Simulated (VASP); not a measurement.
From an unnamed-code input to VASP: CaS (strained CsCl)

Unnamed-code input

```yaml
crystal:
  lattice:
    - [3.677828236, 0.0, 0.0]
    - [0.0, 3.4768654151, 0.0]
    - [0.0, 0.0, 3.4768654151]
  atoms:
    - { symbol: Ca, position: [0.0, 0.0, 0.0] }
    - { symbol: S, position: [0.5, 0.5, 0.5] }
kpoints:
  mp_grid: { grid: [8, 8, 8] }
  band_path:
    path:
      - [0.0, 0.0, 0.0]
      - [0.0, 0.5, 0.0]
      - [0.5, 0.5, 0.0]
      - [0.5, 0.5, 0.5]
      - [0.5, 0.0, 0.5]
    npoints: 1
hamiltonian:
  xc: r2scan
scf:
  occupations: { method: fixed }
  n_extra_bands: 4
output:
  forces: true
  stress: true
  eigenvalues: true
  write_density: true
  write_potential: true
  elf: true
  volumetric_format: npy
```

**Question.** Translate this input to VASP.

**Answer.** 

INCAR

```
METAGGA = R2SCAN
LWAVE = .FALSE.
LASPH = .TRUE.
ISIF = 2
NBANDS = 15
IBRION = -1
PREC = Accurate
LREAL = .FALSE.
LCHARG = .FALSE.
NSW = 0
ENCUT = 520
ALGO = Normal
NELM = 120
SIGMA = 0.01
EDIFF = 1E-7
ISMEAR = 0
```

KPOINTS

```
KPOINTS created by Atomic Simulation Environment
0
Gamma
8 8 8
0 0 0
```

KPOINTS_OPT

```
special points
5
Reciprocal
0.0000000000 0.0000000000 0.0000000000 1
0.0000000000 0.5000000000 0.0000000000 1
0.5000000000 0.5000000000 0.0000000000 1
0.5000000000 0.5000000000 0.5000000000 1
0.5000000000 0.0000000000 0.5000000000 1
```

POSCAR

```
Ca S
 1.0000000000000000
     3.6778282359999999    0.0000000000000000    0.0000000000000000
     0.0000000000000000    3.4768654150999998    0.0000000000000000
     0.0000000000000000    0.0000000000000000    3.4768654150999998
 Ca  S
   1   1
Cartesian
  0.0000000000000000  0.0000000000000000  0.0000000000000000
  1.8389141179999999  1.7384327075499999  1.7384327075499999
```

VASP ran with the recommended PBE PAW datasets (16 valence electrons in the cell). Other inputs would serve too.

```
                            unnamed      VASP
gap between bands v and c   1.54 eV   1.55 eV
         least direct gap   1.54 eV   1.55 eV
                 pressure  -3.2 GPa  -3.0 GPa
```

Datasets and cutoffs are each program's own. VASP's cell holds 16 valence electrons and the unnamed code's 16. The unnamed code's stress includes a Pulay correction; VASP's doesn't.

Time and hardware: the r2SCAN single point behind this (2 atoms in its input) needed 2.9 min of wall time on one MPI rank of Intel Xeon Platinum 8488C. The command was `mpirun -np 1 vasp_std`. The host was shared with other jobs, which can slow a run.
